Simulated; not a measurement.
**What DFT gives for YZn₂**

```
CELL_PARAMETERS angstrom
4.26086 0.01561 -0.00993
-2.11691 3.66809 0.04234
-0.00736 0.03199 3.16580
ATOMIC_POSITIONS crystal
Y 0.02516 0.02108 0.99195
Zn 0.33033 0.70456 0.47042
Zn 0.63362 0.34894 0.53760
```

The numbers come from plane-wave PAW DFT: r2SCAN, no spin polarisation, 500 eV, 5×5×6 (shifted by 0.5, 0, 0.5 steps) k points, methfessel-paxton occupations (width 0.158 eV). Nothing was relaxed.

(1) Which atom feels the largest force, and which way?

(2) Metal or insulator?

(3) Describe some of the short contacts.

(4) Which element gives electrons and which takes them?

(5) Is the cell too large or too small?

Origin: a cell with some sites substituted, so it need not be a known compound. Caveats: the k mesh is coarse if the cell is a metal; atoms or cell far from equilibrium; wide smearing.

Answers

(1) The largest is on Y1: 1.97 eV/Å, components (-1.94, 0.06, 0.32). It makes 141° with the line to a nearest neighbour, Zn3 at 2.66 Å, pointing away from it.

(2) It is a metal, with about 2 states/eV a cell as the mean within 0.25 eV of the Fermi level.

(3) Zn–Zn at 2.38 Å: least valence density 0.41 e/Å³ and ELF 0.40 there. Y–Zn at 2.66 Å: least valence density 0.27 e/Å³ and ELF 0.17 there. Both are smooth PAW fields, read partly inside the augmentation spheres.

(4) Bader charges in e: Y +1.50, Zn -0.75. In the mean Y gives up most and Zn takes most.

(5) The pressure is 21.1 GPa (compression positive), so with the atoms held at these fractions the cell would first expand; the forces are large, so a full relaxation may end otherwise. The principal stresses 19.0, 21.2, 22.9 GPa differ, so its shape would change too.

Time and hardware: the run behind this (3 atoms in its input) took 29 s on 2 threads (processor not recorded). The program was a development build.
